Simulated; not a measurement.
Trial structure of LuAs, not yet relaxed:

```
Lu As
1.0
     4.50911    0.00000    0.00000
     0.00000    4.50911    0.00000
     0.00000    0.00000    5.76984
Lu As
2 2
Direct
  0.50000 0.50000 0.50000
  0.00000 0.00000 0.50000
  0.00000 0.00000 0.81482
  0.00000 0.00000 0.18518
```

The calculation used an electronic-structure code, DFT PBE, scalar-relativistic, plane waves, PAW. Plane waves to 420 eV, a k mesh through Γ of 4×4×4 on the computed 4-atom cell and Gaussian smearing (0.10 eV); no spin polarisation.

Formation energies are uncorrected and refer to the elements' standard structures at the same level.

Question: Estimate its pressure, forces and energy as it stands.

Answer: The pressure is 48.8 GPa (the mean over three directions, positive in compression), the largest force is 22.01 eV/Å, and the energy is +3.89 eV/atom against the elements. The shortest distance is 1.82 Å, so close that the PAW spheres overlap strongly and these values are rough.

Question: How much does it gain on relaxing, and where does it end?

Answer: Relaxing gains about 3.3 eV/atom (the start's value is from the coarse mesh, so the gain is rough) in 16 ionic steps and ends at +0.54 eV/atom on the finer mesh. The symmetry stays P4/mmm (No. 123). The volume per atom grows by 23.5 %, from 29.3 to 36.2 Å³. The shortest distance goes from 1.82 Å (Lu–As) to 2.24 Å (As–As). The ratio c/a of the conventional cell changes by a factor of 1.31. Conventional cell: a = 4.427 Å, c = 7.393 Å. Around Lu on its first site lie 4 Lu at 3.13 Å; Lu on its second site has 2 As at 2.58 Å and 4 Lu at 3.13 Å; around As lie 1 As at 2.24 Å and 1 Lu at 2.58 Å.

The last run used a 10×10×6 mesh (in the run's order of axes) for its 4-atom cell and Gaussian smearing of 0.10 eV. The reference form of As is held partly by dispersion forces, which this level lacks. The relaxation can't lower the symmetry of the start. Symmetry constrained the relaxation, so the result can be a saddle point. Another cell of LuAs relaxed alike, in F-43m, lies 1.47 eV/atom lower, so this cell isn't the stable form at this level.

Wall time of the runs, where recorded: PBE single point (4 atoms), 7.3 s; PBE cell relaxation (3 runs, 2 to 4 atoms), 32 s to 2.6 min each. They ran on one thread of Intel Xeon Platinum 8375C (Ice Lake). Launch command: `dft run input.yaml --threads 1 --pin off --max-ram 2560MiB --backend cpu --events-out ev --progress --plain --runs-dir out`. This isn't a like-for-like benchmark. The hosts were shared, so the times are rough. The program was a development build.
